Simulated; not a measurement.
## Structures of SnH$_{3}$: which is lowest?

Plane-wave DFT with scalar-relativistic PAW potentials, cutoff 420 eV, Γ-centred meshes chosen by cell and gap, Gaussian smearing with energies taken to zero width. Every cell was relaxed (cell and atoms) in a run of its own, within the symmetry of its start. Functional: PBE.

Relaxed structures (starts from databases or built by putting these elements on another compound's sites):
A. P6/mmm, 4 atoms in the computed cell, a = 3.802 Å, c = 3.931 Å; sites (symmetry × multiplicity) Sn 6/mmm × 1, H -6m2 × 2 + 6/mmm × 1; start: built
B. P6_3/mmc, 8 atoms in the computed cell, a = 3.822 Å, c = 6.366 Å; sites (symmetry × multiplicity) Sn -6m2 × 2, H -6m2 × 2 + 3m. × 4; start: built
C. Pm-3m, 4 atoms in the computed cell, a = 3.334 Å; sites (symmetry × multiplicity) Sn m-3m × 1, H 4/mm.m × 3; start: built

Q: Rank them by energy. Could pressure change the order?

A:
| structure | group | E − E(lowest) (meV/atom) | V (Å³/atom) | gap on mesh (eV) |
| --- | --- | --- | --- | --- |
| A | P6/mmm | 0.0 | 12.31 | 0.00 |
| B | P6_3/mmc | 27.6 | 10.07 | 0.00 |
| C | Pm-3m | 248 | 9.27 | 0.00 |

A is lowest, 28 meV/atom under B. B is denser by 2.24 Å³/atom, so pressure favours it: ΔE/ΔV, with ΔE in eV and 1 eV/Å³ = 160.2 GPa, gives about 2.0 GPa for equal enthalpy if both cells were rigid, a rough figure since the two compress differently. Other structures may lie lower than all of these, and vibrations aren't counted.

Timing: 3 timed runs behind this (PBE cell relaxation; inputs of 4 to 8 atoms) needed 11 to 55 s of wall time each, on one thread of Arm Neoverse V1. Launch command: `dft run input.yaml --threads 1 --pin off --max-ram 2560MiB --backend cpu --events-out ev --progress --plain --runs-dir out`. The hosts were shared, so the times are rough. The program was a development build.
